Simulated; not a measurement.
## Computed properties of MgF2

```yaml
crystal:
  lattice:
    - [3.11236, 0.00000, 0.00000]
    - [-1.55618, 2.69538, 0.00000]
    - [0.00000, 0.00000, 5.15123]
  atoms:
    - { symbol: Mg, position: [0.00000, 0.00000, 0.00000] }
    - { symbol: F, position: [0.33333, 0.66667, 0.18271] }
    - { symbol: F, position: [0.66667, 0.33333, 0.81729] }
```

Atoms are numbered in the order listed.

The structure comes from a relaxation in the same program, started in the CdI2 type, and has space group P-3m1. Whether it is a known phase or the ground state wasn't checked.

Methods: DFT, PBE, all-electron LAPW, scalar-relativistic; DFT, PBE, PAW with the program's default frozen-core files, scalar-relativistic; DFT, PBE, all-electron PAW with datasets made for the crystal, scalar-relativistic.

For LAPW: a Γ-centred 13×13×7 k mesh, Fermi–Dirac smearing of 0.05 eV, basis error target 1 meV/atom, no spin polarisation. PAW takes a cutoff of 420 eV at this cell. The crystal-made all-electron datasets (AE datasets) take a cutoff of 360 eV at this cell. The runs share mesh, smearing and spin set-up. Values come from LAPW unless marked.

```
Band gap                                                                                                               : 6.88 eV, indirect from the line K (0.333, 0.333, 0)–Γ to Γ
Largest force                                                                                                          : 0.009 eV/Å on F2
Smallest direct gap on the path                                                                                        : 7.00 eV
Löwdin charges (with 0.13 e of the cell spilling out of the atomic basis, so their sizes and signs hang on that basis) : Mg1 1.65, F2 -0.76 e
Bader charges (from the PAW run)                                                                                       : Mg1 +1.77, F2 -0.89 e
Field gradients Vzz (crystal-made datasets)                                                                            : Mg1 1.51 (η = 0.00), F2 -3.10 (η = 0.00) in 10²¹ V/m²
Volume per atom                                                                                                        : 97.2 bohr³
Pressure at this cell                                                                                                  : 0.06 GPa
```

Timing: 3 timed runs behind this (inputs of 3 atoms) took 18 to 31 s of wall time each, on one thread (processor not recorded). The program was a development build.
